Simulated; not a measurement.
Relaxing antimony (dhcp)

Method: DFT, PBEsol, plane waves (420 eV) with PAW, scalar-relativistic. The PAW files were generated under PBE, with cores re-solved for the functional.

k-point mesh 11×11×3, Fermi-Dirac smearing 0.1 eV, no spin polarisation. Cell and atoms relax.

Starting structure:

```yaml
crystal:
  lattice:
    - [3.37496, 0.00000, 0.00000]
    - [-1.68748, 2.92280, 0.00000]
    - [0.00000, 0.00000, 11.02262]
  atoms:
    - { symbol: Sb, position: [0.00000, 0.00000, 0.00000] }
    - { symbol: Sb, position: [0.00000, 0.00000, 0.50000] }
    - { symbol: Sb, position: [0.33333, 0.66667, 0.25000] }
    - { symbol: Sb, position: [0.66667, 0.33333, 0.75000] }
```

Problem. What cell does the relaxation end in?

Solution. P6_3/mmc with a = 3.292 Å, c = 11.139 Å (c/a = 3.384); 26.13 Å³ per atom against 27.18 at the start (-3.9 %).

Problem. How much energy does the relaxation gain?

Solution. 12.3 meV per atom.

Timing: the PBEsol relaxation behind this (4 atoms in its input) took 14 s of wall time on 2 threads (processor not recorded). The program was a development build.
